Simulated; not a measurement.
All numbers below come from DFT PBE, scalar-relativistic, plane waves, PAW. All cells share a 420 eV cutoff and Γ-centred k meshes spaced about 0.3 Å⁻¹ or finer (0.25 for metals, 2π included). No spin polarisation.

These are static total energies at zero pressure.

Compare these two cells of Si4Mo3, each relaxed at this level.

A.

```yaml
crystal:
  lattice:
    - [-1.59887, 1.59887, 9.51574]
    - [1.59887, -1.59887, 9.51574]
    - [1.59887, 1.59887, -9.51574]
  atoms:
    - { symbol: Si, position: [0.43105, 0.43105, 0.00000] }
    - { symbol: Si, position: [0.56895, 0.56895, 0.00000] }
    - { symbol: Si, position: [0.85866, 0.85866, 0.00000] }
    - { symbol: Si, position: [0.14134, 0.14134, 0.00000] }
    - { symbol: Mo, position: [0.00000, 0.00000, 0.00000] }
    - { symbol: Mo, position: [0.29424, 0.29424, 0.00000] }
    - { symbol: Mo, position: [0.70576, 0.70576, 0.00000] }
```

B.

```yaml
crystal:
  lattice:
    - [5.25957, 0.00000, 0.00000]
    - [-2.62978, 4.55492, 0.00000]
    - [0.00000, 0.00000, 4.44867]
  atoms:
    - { symbol: Si, position: [0.00000, 0.00000, 0.74902] }
    - { symbol: Si, position: [0.00000, 0.00000, 0.25098] }
    - { symbol: Si, position: [0.33333, 0.66667, 0.00000] }
    - { symbol: Si, position: [0.66667, 0.33333, 0.00000] }
    - { symbol: Mo, position: [0.50000, 0.00000, 0.50000] }
    - { symbol: Mo, position: [0.00000, 0.50000, 0.50000] }
    - { symbol: Mo, position: [0.50000, 0.50000, 0.50000] }
```

**Question.** Which form is favoured at zero pressure, and by what margin per atom?

**Answer.** A is lower, by 0.53 eV/atom. A has space group I4/mmm (No. 139), 13.9 Å³/atom and no gap on its mesh; B has space group P6/mmm (No. 191), 15.2 Å³/atom and no gap. Counting Si atoms around Mo (those within 1.25 times the shortest such distance or 1.15 times the sum of covalent radii; a plus sign parts nearer from farther groups; a slash parts the counts of unlike sites), A has Mo 5+1/10 and B has Mo 8. B holds Si–Si chains (shortest 2.22 Å); in A the shortest Si–Si distance is 2.62 Å, near bonding range too. The denser one is the lower, and pressure would at first widen the difference. In A, around Si on its first site lie 5 Mo at 2.60–2.61 Å, 5 Si at 2.62–2.65 Å and 4 Si at 3.20 Å; Si on its second site has 5 Mo at 2.57–2.69 Å, 4 Si at 2.65 Å, 1 Mo at 2.91 Å and 4 Si at 3.20 Å; Mo on a site of symmetry 4/mmm has 10 Si at 2.61–2.69 Å and 4 Mo at 3.20 Å; 1 more site not described. In B, Si on a site of symmetry 6mm has 2 Si at 2.22–2.23 Å, 6 Mo at 2.85 Å and 6 Si at 3.24 Å; Si on a site of symmetry -6m2 is surrounded by 6 Mo at 2.69 Å, 3 Si at 3.04 Å and 6 Si at 3.24 Å; Mo is surrounded by 4 Mo at 2.63 Å and 8 Si at 2.69–2.85 Å. Both come from trial cells of a structure search.

Trial moments fell under 0.15 μB along the way in I4/mmm and P6/mmm; another start might hold them. With atoms moved at random, A came back. B had no clear such test and can be a saddle point.

Wall time of the runs, where recorded: PBE single point (2 runs, 7 atoms), 12 to 30 s each on one thread; PBE cell relaxation (2 runs, 7 atoms), 32 s to 3 min each on one thread; PBE phonon run, 15 min on 3 threads. They ran on Intel Xeon 6975P-C (Granite Rapids). Launch command of the longest: `dft run input.yaml --threads 3 --pin off --max-ram 7680MiB --backend cpu --events-out ev --progress --plain --runs-dir out`. This isn't a like-for-like benchmark. The hosts were shared, and the program was a development build.
